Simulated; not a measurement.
## Equation of state of antimony, fcc

Method: DFT, LDA (PW92), plane waves (420 eV) with PAW, scalar-relativistic. The PAW files were generated under PBE, with cores re-solved for the functional.

The cell is scaled uniformly from the relaxed one, with fractional coordinates and shape fixed. Energies are extrapolated to zero smearing, pressures are those at the given smearing. Magnetic state: spin not included.

```csv
V (Å³/atom),E − E₀ (meV/atom),P (GPa)
22.624,100.2,11.93
23.652,40.9,7.02
24.681,9.5,3.14
25.709,0.1,0.06
26.737,8.3,-2.42
27.766,30.8,-4.43
28.794,65.2,-6.04
```

(1) Fit a third-order Birch-Murnaghan equation.

## Answers

(1) V₀ = 25.70 Å³/atom, B₀ = 69 GPa, B₀′ = 4.4.

Run times: 7 timed runs behind this took 0.72 to 1.5 s of wall time each (median 0.75 s), on 2 threads (processor not recorded). The program was a development build.
